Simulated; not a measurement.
The calculation used DFT PBE, scalar-relativistic, plane waves, PAW. All cells share a 420 eV cutoff and Γ-centred k meshes spaced at most about 0.3 Å⁻¹ (about 0.25 or finer for metals, 2π included). No spin polarisation.

These are static total energies at zero pressure.

Question: Which of these relaxed structures of AlIn₂Sb₂As is the lowest in energy?
A.

```
Al In Sb As
1.0
     5.42453    0.00000    0.00000
    -2.71226    4.69778    0.00000
     0.00000    0.00000    5.92699
Al In Sb As
1 2 2 1
Direct
  0.00000 0.00000 0.00000
  0.33333 0.66667 0.50000
  0.66667 0.33333 0.50000
  0.33333 0.66667 0.00000
  0.66667 0.33333 0.00000
  0.00000 0.00000 0.50000
```

B.

```
Al In Sb As
1.0
     5.26347    0.00000    0.00000
    -2.63174    4.55830    0.00000
     0.00000    0.00000   10.36478
Al In Sb As
1 2 2 1
Direct
  0.00000 0.00000 0.00000
  0.33333 0.66667 0.00000
  0.66667 0.33333 0.00000
  0.00000 0.00000 0.74417
  0.00000 0.00000 0.25583
  0.00000 0.00000 0.50000
```

C.

```
Al In Sb As
1.0
    -2.06500    2.06500   11.06637
     2.06500   -2.06500   11.06637
     2.06500    2.06500  -11.06637
Al In Sb As
1 2 2 1
Direct
  0.50000 0.50000 0.00000
  0.13001 0.13001 0.00000
  0.86999 0.86999 0.00000
  0.75000 0.25000 0.50000
  0.25000 0.75000 0.50000
  0.00000 0.00000 0.00000
```

D.

```
Al In Sb As
1.0
     2.74207   -7.99234    0.00000
     2.74207    7.99234    0.00000
     0.00000    0.00000    4.11442
Al In Sb As
1 2 2 1
Direct
  0.00000 0.00000 0.00000
  0.50000 0.00000 0.50000
  0.00000 0.50000 0.50000
  0.62333 0.37667 0.00000
  0.37667 0.62333 0.00000
  0.50000 0.50000 0.50000
```

Answer: A. The next of these, C, lies 196 meV/atom higher. Forms: A P6/mmm; C I4/mmm; D Cmmm; B P6/mmm. C holds Sb–Sb nets (shortest 2.92 Å) (bonds between like non-metal atoms; other contacts aren't counted). All come from invented guesses. Even the lowest of the cells shown lies +0.10 eV/atom against the elements.

These runs have no spin–orbit coupling, which can matter for Sb. Cells relaxed within their symmetry can be saddle points. Some structure types and database cells were kept out of the candidates from the start, so a known form may be missing.
